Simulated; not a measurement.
Input

```yaml
crystal:
  lattice:
    - [-2.6699463634, 2.6699463634, 2.6699463634]
    - [2.6699463634, -2.6699463634, 2.6699463634]
    - [2.6699463634, 2.6699463634, -2.6699463634]
  atoms:
    - { symbol: K, position: [0.0, 0.0, 0.0] }
hamiltonian:
  xc: r2scan
  pseudopotentials:
    kind: paw
    paw:
      K: "pseudopotentials/K.paw"
basis:
  ecutwfc: 250
  fft_grid_basis: typed
kpoints:
  mp_grid: { grid: [8, 8, 8], shift: [0, 0, 0] }
magnetization:
  spin_polarized: false
scf:
  occupations: { method: fermi_dirac, width: 0.1 }
  lower_state_search: "off"
output:
  stress: true
```

and its output:

```
Warning: basis.ecutwfc = 250 eV is below the records' recommended 500 eV, and the density's cutoff is lower with it unless basis.ecutrho_ratio is high enough to keep the records' density cutoff: compare with a run at a higher cutoff
Engine: dft, x86_64-unknown-linux-gnu
Pseudopotentials: kind: paw
Pseudopotential: K, paw, valence charge 9, recommended cutoff 500 eV (meta_gga) 
Functional definition: r2SCAN
  parameter k0 = 0.174
  parameter k1 = 0.065
  parameter a1 = 4.9479
  exchange = r2scan_x(k0 = k0, k1 = k1, a1 = a1)
  correlation = r2scan_c
Crystal: 1 atoms, lattice volume = 76.132 Å³
Basis set: ecut = 250 eV, 675 PW (Γ), exchange–correlation on 96×96×96 points (64 copies of the dense FFT grid, shifted against one another)
Bands: 9, of which v1, the nominal top of the filled ones, is band 5 counted from 1 (4 counted from 0)
Symmetry: 48 space group operations
Space group: Im-3m (ITA 229), of the structure as read, at distance tolerance 4.2e-5 Å
k-points: 29 of 512
Non-local potential: K, projectors of the file, l = 0: 3, l = 1: 2, l = 2: 2
PAW form: soft (Blöchl's): semilocal exchange-correlation on the pseudo side does not see the compensation charge
PAW frozen core: K, regenerated for the run's functional (the file was generated under x = pbe(κ = 0.804, μ = 0.2195149727645171), c = pbe(β = 0.06672455060314922))
PAW one-centre angular grid: K, 302 points (default); XC on 160 Gauss nodes
Initial density: superposition of atomic densities (neutral atoms: chi_scale 0, normalization atom), corrected by the library's trained network
Initial wavefunctions: pseudopotential atomic-orbital guess
Functional: x = r2scan, c = r2scan; τ floored in thin density (d = 2e-4 eV/Å³)
SCF iter   1: F=-1542.340601 eV  HF=-1542.342414 eV  |F-HF|=1.81e-3  |Δ(HF+E_count)|=         —  Δρ=5.61e-3  dr2=8.20e-3  dr2_τ=7.51e-3  ethr=1.77e-3  ⟨swp⟩=5.3  Hψ=1897  notcnv=0
SCF iter   2: F=-1542.342604 eV  HF=-1542.341813 eV  |F-HF|=7.91e-4  |Δ(HF+E_count)|=   6.01e-4  Δρ=2.61e-3  dr2=1.51e-3  dr2_τ=4.37e-4  ethr=9.11e-5  ⟨swp⟩=2.2  Hψ=725  notcnv=0
SCF iter   3: F=-1542.342932 eV  HF=-1542.342780 eV  |F-HF|=1.52e-4  |Δ(HF+E_count)|=   9.67e-4  Δρ=5.08e-4  dr2=1.10e-4  dr2_τ=2.72e-5  ethr=1.67e-5  ⟨swp⟩=2.0  Hψ=372  notcnv=0
SCF iter   4: F=-1542.342952 eV  HF=-1542.342944 eV  |F-HF|=8.22e-6  |Δ(HF+E_count)|=   1.64e-4  Δρ=1.08e-4  dr2=1.14e-5  dr2_τ=8.86e-7  ethr=1.22e-6  ⟨swp⟩=2.8  Hψ=399  notcnv=0
SCF iter   5: F=-1542.342953 eV  HF=-1542.342954 eV  |F-HF|=5.37e-7  |Δ(HF+E_count)|=   9.91e-6  Δρ=2.82e-5  dr2=6.62e-7  dr2_τ=7.76e-8  ethr=1.26e-7  ⟨swp⟩=2.0  Hψ=364  notcnv=0
SCF iter   6: F=-1542.342953 eV  HF=-1542.342953 eV  |F-HF|=5.49e-9  |Δ(HF+E_count)|=   2.93e-7  Δρ=4.31e-6  dr2=1.95e-8  dr2_τ=1.13e-9  ethr=1.11e-9  ⟨swp⟩=4.0  Hψ=750  notcnv=0
SCF 1 converged in 6 iterations: F = -1542.342953 eV  dr2 = 1.95e-8
SCF converged after 6 iterations
Free energy (F): -1542.342953 eV
Harris-Foulkes:  -1542.342953 eV  (|F-HF|=5.49e-9)
Internal energy: -1542.314956 eV  (E = F + TS)
E sigma→0 (E₀):  -1542.328955 eV
Entropy (-TS):   -0.027997 eV (-27.997 meV/atom)
Fermi energy:    1.677162 eV
--- Per-component energies (eV) ---
  E_band       = -151.048459
  E_kinetic    = 251.994892
  E_local      = -761.080305  (includes V_loc(G=0)·N_el)
  E_nonlocal   = 12.846599
  E_hartree    = 271.563220
  E_xc         = -132.134734
  E_vxc        = -183.994902  (∫ρ·V_xc dr)
  E_paw        = -787.856848  (= ΣΔE_a)
  E_vpaw       = -25.178166  (= ΣTr[D̂ρ^β])
  E_aug_tail   = -0.000035  (compensation charges beyond the density's cutoff)
  E_vtau       = 11.233316  (kinetic-family band-sum trace: ∫τ·v_τ [+ j·A + Jᵃ·Aᵃ] dr)
  E_ewald      = -397.451560
  E_core_change = -0.196185  (= ΣΔE_core)
  E_smearing   = -0.027997  (= −TS)
  E_closure    = -0.000000  (closes the sum)
  Σ components = -1542.342953   (vs F -1542.342953, Δ=0.00e0)
--- Stress (GPa, compression-positive) ---
        0.032761      -0.000000       0.000000
       -0.000000       0.032761       0.000000
       -0.000000      -0.000000       0.032761
  P = ⅓ Tr σ = 0.0328 GPa (0.328 kbar)
```

Command:

```sh
dft run input.yaml --threads 1 --pin off --max-ram 3584MiB --backend cpu --events-out ev --progress --plain --runs-dir out
```

On 1 thread of Intel(R) Xeon(R) Platinum 8259CL CPU @ 2.50GHz (Skylake/Cascade Lake) (shared host) this took about 1.6 s of wall time and 1.6 s of CPU time.
